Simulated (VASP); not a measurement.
# Si (Pccn) in VASP: single point with PBE

Aim: the single point of Si with PBE.

Everything below comes from runs of VASP 6.6.1. Logs are shortened: lines on timing, memory, paths and dates and some standing lists are left out, and cuts for length are marked.

## (1) The crystal as given

The structure is orthorhombic, space group Pccn (No. 56). The conventional cell has a = 3.378 Å, b = 5.802 Å, c = 6.116 Å, α = 90.00°, β = 90.00°, γ = 90.00°. Si (site symmetry 1) has 4 Si at 2.15 to 2.29 Å as nearest neighbours.

The cell was built by a generator and needn't be a form met in nature.

## (2) Single point, PBE

INCAR reads:

```
ALGO     = Normal         # electronic algorithm
EDIFF    = 1E-7           # SCF threshold, eV
ENCUT    = 520            # plane-wave cutoff, eV
GGA      = PE             # functional
ISIF     = 2              # what is computed and relaxed
ISMEAR   = 0              # smearing method
LASPH    = T              # aspherical terms in the spheres
LCHARG   = F              # write CHGCAR
LREAL    = F              # projectors in reciprocal space
LWAVE    = F              # write WAVECAR
NBANDS   = 26             # bands
NELM     = 100            # most SCF steps
PREC     = Accurate       # precision mode
SIGMA    = 0.1            # smearing width, eV
```

KPOINTS reads:

```
k-points
0
Gamma
  6 4 4
```

POSCAR reads:

```
Si
1.0
    3.3776730900      0.0000000000      0.0000000000
    0.0000000000      5.8015120100      0.0000000000
    0.0000000000      0.0000000000      6.1155175900
Si
8
Direct
    0.1439704100      0.5629558500      0.1590805600
    0.1439704100      0.9370441500      0.6590805600
    0.6439704100      0.0629558500      0.8409194400
    0.3560295900      0.9370441500      0.1590805600
    0.8560295900      0.0629558500      0.3409194400
    0.8560295900      0.4370441500      0.8409194400
    0.6439704100      0.4370441500      0.3409194400
    0.3560295900      0.5629558500      0.6590805600
```

Potentials or basis: VASP PAW PBE potentials, release 64 (Si).

Run with:

```
> cat potpaw_PBE.64/Si/POTCAR > POTCAR
> mpirun -np 1 vasp_std > vasp.out
```

OUTCAR:

```text
EDIFF = 1E-7
   ENCUT = 520
   GGA = PE
   ISIF = 2
   ISMEAR = 0
   LASPH = T
   LREAL = F
   NELM = 100
   PREC = Accurate

 ion  position               nearest neighbor table
   1  0.144  0.563  0.159-   7 2.15   7 2.15   4 2.29   6 2.29   8 3.14   8 3.14
   2  0.144  0.937  0.659-   3 2.15   3 2.15   8 2.29   5 2.29   4 3.14   4 3.14
   3  0.644  0.063  0.841-   2 2.15   2 2.15   6 2.29   4 2.29   5 3.14   5 3.14
   4  0.356  0.937  0.159-   5 2.15   5 2.15   1 2.29   3 2.29   2 3.14   2 3.14
   5  0.856  0.063  0.341-   4 2.15   4 2.15   7 2.29   2 2.29   3 3.14   3 3.14
   6  0.856  0.437  0.841-   8 2.15   8 2.15   3 2.29   1 2.29   7 3.14   7 3.14
   7  0.644  0.437  0.341-   1 2.15   1 2.15   5 2.29   8 2.29   6 3.14   6 3.14
   8  0.356  0.563  0.659-   6 2.15   6 2.15   2 2.29   7 2.29   1 3.14   1 3.14

  LATTYP: Found a simple orthorhombic cell.
 ALAT       =     3.3776730900
 B/A-ratio  =     1.7176061316
 C/A-ratio  =     1.8105711912

  Lattice vectors:

 A1 = (   3.3776730900,   0.0000000000,   0.0000000000)
 A2 = (   0.0000000000,   5.8015120100,   0.0000000000)
 A3 = (   0.0000000000,   0.0000000000,   6.1155175900)

Analysis of symmetry for initial positions (statically):
=====================================================================
 Subroutine PRICEL returns:
 Original cell was already a primitive cell.

 Routine SETGRP: Setting up the symmetry group for a
 simple orthorhombic supercell.

 Subroutine GETGRP returns: Found  8 space group operations
 (whereof  2 operations were pure point group operations)
 out of a pool of  8 trial point group operations.

The static configuration has the point symmetry S_2 .
 The point group associated with its full space group is D_2h.

Analysis of symmetry for dynamics (positions and initial velocities):
=====================================================================
 Subroutine PRICEL returns:
 Original cell was already a primitive cell.

 Routine SETGRP: Setting up the symmetry group for a
 simple orthorhombic supercell.

 Subroutine GETGRP returns: Found  8 space group operations
 (whereof  2 operations were pure point group operations)
 out of a pool of  8 trial point group operations.

The dynamic configuration has the point symmetry S_2 .
 The point group associated with its full space group is D_2h.

 Subroutine INISYM returns: Found  8 space group operations
 (whereof  2 operations are pure point group operations),
 and found     1 'primitive' translations

[... 115 lines left out ...]
   TEBEG  =    0.0;   TEEND  =   0.0 temperature during run
   PSTRESS=    0.0 pullay stress
   NELECT =      32.0000    total number of electrons
   NUPDOWN=      -1.0000    fix difference up-down
   EMIN   =  10.00;   EMAX   =-10.00  energy-range for DOS
   EFERMI =   0.00;   METHOD = LEGACY
   ISMEAR =     0;   SIGMA  =   0.10  broadening in eV -4-tet -1-fermi 0-gaus
   EFERMI_NEDOS =   21; number of points for ismear=-14 and -15
   IALGO  =     38    algorithm
   IMIX   =      4    mixing-type and parameters
     AMIX     =   0.40;   BMIX     =  1.00
     AMIX_MAG =   1.60;   BMIX_MAG =  1.00
  volume/ion in A,a.u.               =      14.98       101.09
  Fermi-wavevector in a.u.,A,eV,Ry     =   1.054211  1.992170 15.120978  1.111361
  Thomas-Fermi vector in A             =   2.189362
   LORBIT       =      0    0 simple, 1 ext, 2 COOP (PROOUT), +10 PAW based schemes
   GGA     = PE    functional components
   LHFCALC =     F    Hartree Fock is set to
   AEXX    =    0.0000 exact exchange contribution
   IVDW    =     0    specifies the selected vdW correction
   LEPSILON=     F    determine dielectric tensor
   LRPA    =     F    only Hartree local field effects (RPA)
 non-spin polarized calculation
 Gauss-broadening in eV      SIGMA  =   0.10
  energy-cutoff  :      520.00
  volume of cell :      119.84
 maximum number of plane-waves:      3251
 NGX is ok and might be reduce to    28
   NGX = 13   NGY = 21   NGZ = 23

 number of electron      31.9999998 magnetization

 Free energy of the ion-electron system (eV)
  ---------------------------------------------------
  ext. energy  EPLUGINS =         0.00000000
  ---------------------------------------------------
  free energy    TOTEN  =       -38.43086880 eV

  energy without entropy =      -38.42641566  energy(sigma->0) =      -38.42864223

 E-fermi :   9.1269     XC(G=0): -10.7528

 val. band max:        9.1073435017   @ k =   0.0000   0.5000   0.0000
 cond. band min:       9.1438690145   @ k =   0.5000   0.5000   0.5000
 fundamental gap:      0.0365255128
 Fermi energy:         9.1269304931

 k-point     1 :       0.0000    0.0000    0.0000
  band No.  band energies     occupation
      1      -4.9235      2.00000
      2      -2.0688      2.00000
      3      -1.9761      2.00000
      4      -0.1875      2.00000
      5       0.7243      2.00000
      6       0.9131      2.00000
[... 685 lines left out ...]
     25      13.9963      0.00000
     26      13.9963      0.00000

 [... further k-points ...]

------------------------ aborting loop because EDIFF is reached ----------------------------------------

  FORCE on cell =-STRESS in cart. coord.  units (eV):
  Direction    XX          YY          ZZ          XY          YZ          ZX
  --------------------------------------------------------------------------------------
  -------------------------------------------------------------------------------------
  Total       36.2727116     17.0327237     21.9618618      0.0000000      0.0000000      0.0000000
  in kB      484.9517999    227.7207755    293.6214019      0.0000000      0.0000000      0.0000000
  external PRESSURE =     335.4313258 kB  Pullay stress =       0.0000000 kB

 VOLUME and BASIS-vectors are now :
 -----------------------------------------------------------------------------
  energy-cutoff  :      520.00
  volume of cell :      119.84
      direct lattice vectors                 reciprocal lattice vectors
     3.377673090  0.000000000  0.000000000     0.296061807  0.000000000  0.000000000
     0.000000000  5.801512010  0.000000000     0.000000000  0.172368858  0.000000000
     0.000000000  0.000000000  6.115517590     0.000000000  0.000000000  0.163518457

 POSITION                                       TOTAL-FORCE (eV/Angst)
 -----------------------------------------------------------------------------------
      0.48628      3.26600      0.97286        -0.014585      0.965262     -1.619505
      0.48628      5.43627      4.03062        -0.014585     -0.965262     -1.619505
      2.17512      0.36524      5.14266        -0.014585      0.965262      1.619505
      1.20255      5.43627      0.97286         0.014585     -0.965262     -1.619505
      2.89139      0.36524      2.08490         0.014585      0.965262      1.619505
      2.89139      2.53552      5.14266         0.014585     -0.965262      1.619505
      2.17512      2.53552      2.08490        -0.014585     -0.965262      1.619505
      1.20255      3.26600      4.03062         0.014585      0.965262     -1.619505
 -----------------------------------------------------------------------------------
    total drift:                                0.000000     -0.000000     -0.000000

  FREE ENERGIE OF THE ION-ELECTRON SYSTEM (eV)
  ---------------------------------------------------
  free  energy   TOTEN  =       -38.4308688044 eV

  energy  without entropy=      -38.4264156563  energy(sigma->0) =      -38.42864223
```

OSZICAR:

```text
N       E                     dE             d eps       ncg     rms          rms(c)
DAV:   1     0.698803285488E+02    0.69880E+02   -0.12763E+04  1872   0.105E+03
DAV:   2    -0.345519813218E+02   -0.10443E+03   -0.95590E+02  2360   0.158E+02
DAV:   3    -0.394772757106E+02   -0.49253E+01   -0.48226E+01  2470   0.306E+01
DAV:   4    -0.395454087344E+02   -0.68133E-01   -0.67955E-01  2244   0.442E+00
DAV:   5    -0.395464427333E+02   -0.10340E-02   -0.10331E-02  2366   0.506E-01    0.124E+01
DAV:   6    -0.387163608062E+02    0.83008E+00   -0.49921E-01  2178   0.311E+00    0.754E+00
DAV:   7    -0.384379791153E+02    0.27838E+00   -0.81797E-01  2292   0.388E+00    0.775E-01
DAV:   8    -0.384306957524E+02    0.72834E-02   -0.97904E-02  2116   0.157E+00    0.437E-01
DAV:   9    -0.384314714826E+02   -0.77573E-03   -0.24973E-03  2164   0.289E-01    0.188E-01
DAV:  10    -0.384308943602E+02    0.57712E-03   -0.75532E-04  2296   0.135E-01    0.559E-02
DAV:  11    -0.384308735379E+02    0.20822E-04   -0.28789E-04  2230   0.714E-02    0.393E-02
DAV:  12    -0.384308718087E+02    0.17292E-05   -0.21434E-05  2180   0.232E-02    0.327E-02
DAV:  13    -0.384308699323E+02    0.18764E-05   -0.10666E-06  2316   0.494E-03    0.155E-02
DAV:  14    -0.384308684560E+02    0.14763E-05   -0.31115E-06  2208   0.812E-03    0.493E-03
DAV:  15    -0.384308686718E+02   -0.21586E-06   -0.58111E-07  1880   0.349E-03    0.267E-03
DAV:  16    -0.384308688186E+02   -0.14680E-06   -0.18868E-08  1094   0.659E-04    0.831E-04
DAV:  17    -0.384308688044E+02    0.14215E-07   -0.36748E-09  1086   0.310E-04
   1 F= -.38430869E+02 E0= -.38428642E+02  d E =-.445315E-02
```

It took 94 s on 1 thread of Intel Xeon Platinum 8375C at 2.90GHz (Ice Lake), shared host; peak memory 0.26 GiB.

What came out:

* Free energy: -38.4309 eV
* Pressure: 33.5 GPa
* Largest force: 1.885 eV/Å
* Band gap on the k mesh: none (metal or under the smearing width)

Forces in eV/Å, atoms in the order of the input:
```
Si  -0.015  0.965 -1.620
Si  -0.015 -0.965 -1.620
Si  -0.015  0.965  1.620
Si   0.015 -0.965 -1.620
Si   0.015  0.965  1.620
Si   0.015 -0.965  1.620
Si  -0.015 -0.965  1.620
Si   0.015  0.965 -1.620
```

Levels at points of the mesh, in eV from the Fermi level:
```csv
k point,band 13,band 14,band 15,band 16,band 17,band 18,band 19,band 20
"(0.00, 0.00, 0.00)",-0.79,-0.52,-0.04,0.49,1.99,2.64,3.21,3.23
"(0.50, 0.00, 0.00)",-3.36,-3.36,-2.40,-2.40,0.30,0.30,3.11,3.11
"(0.00, 0.50, 0.00)",-1.16,-1.16,-0.02,-0.02,1.33,1.33,2.31,2.31
"(0.50, 0.50, 0.00)",-2.43,-2.43,-0.23,-0.23,0.18,0.18,2.76,2.76
"(0.00, 0.00, 0.50)",-1.23,-1.23,-0.95,-0.95,2.35,2.35,2.71,2.71
"(0.50, 0.00, 0.50)",-2.31,-2.31,-2.31,-2.31,0.79,0.79,0.79,0.79
"(0.00, 0.50, 0.50)",-1.14,-1.14,-1.14,-1.14,1.69,1.69,1.69,1.69
"(0.50, 0.50, 0.50)",-2.02,-2.02,-0.98,-0.98,0.02,0.02,0.26,0.26
```

Caveat: the pressure on the cell as given is tens of GPa; forces of over 1 eV/Å show positions far from the minimum, so gaps and moduli don't describe the material at rest.
